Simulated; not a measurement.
The calculation used an electronic-structure code, DFT PBE, scalar-relativistic, plane waves, PAW. All cells share a 420 eV cutoff and Γ-centred k meshes spaced at most about 0.3 Å⁻¹ (about 0.25 or finer for metals, 2π included). No spin polarisation.

All energies are static (0 K, no zero-point motion).

**Question.** Order these relaxed structures of Ta3SiC2 by energy, lowest first, with the energy over the lowest of them.
1.

```xyz
6
Lattice="2.8338 0.0000 0.0000 0.0000 2.8338 0.0000 0.0000 0.0000 10.4083" Properties=species:S:1:pos:R:3 pbc="T T T"
Ta    0.0000    0.0000    7.8664
Ta    0.0000    0.0000    2.5419
Ta    0.0000    0.0000    5.2041
Si    0.0000    0.0000    0.0000
C     1.4169    1.4169    3.6743
C     1.4169    1.4169    6.7339
```

2.

```xyz
6
Lattice="2.8247 0.0000 0.0000 0.0000 2.8247 0.0000 0.0000 0.0000 9.4309" Properties=species:S:1:pos:R:3 pbc="T T T"
Ta    1.4124    1.4124    2.0254
Ta    1.4124    1.4124    4.7154
Ta    1.4124    1.4124    7.4055
Si    0.0000    0.0000    0.0000
C     0.0000    0.0000    3.2539
C     0.0000    0.0000    6.1769
```

3.

```xyz
6
Lattice="3.1166 0.0000 0.0000 -1.5583 2.6990 0.0000 0.0000 0.0000 9.3792" Properties=species:S:1:pos:R:3 pbc="T T T"
Ta    0.0000    0.0000    4.6896
Ta    1.5583    0.8997    7.2295
Ta    0.0000    1.7994    2.1497
Si    0.0000    0.0000    0.0000
C     1.5583    0.8997    3.3687
C     0.0000    1.7994    6.0105
```

**Answer.** 3 (0 meV/atom), 2 (615 meV/atom), 1 (880 meV/atom). Forms: cell 3 P-3m1; cell 2 P4/mmm; cell 1 P4/mmm. Counting C or Si atoms around Ta (for each partner element, those within 1.25 times its shortest distance or 1.15 times the sum of covalent radii, where it is the nearest in units of that sum or under 1.3; a slash parts the counts of unlike sites): cell 3 has Ta 6; cell 2 has Ta 8; cell 1 has Ta 5/8. All come from invented guesses.

Spin–orbit coupling, which can matter for Ta, is left out. Cells relaxed within their symmetry can be saddle points. Some structure types and database cells were kept out of the candidates from the start, so a known form may be missing.
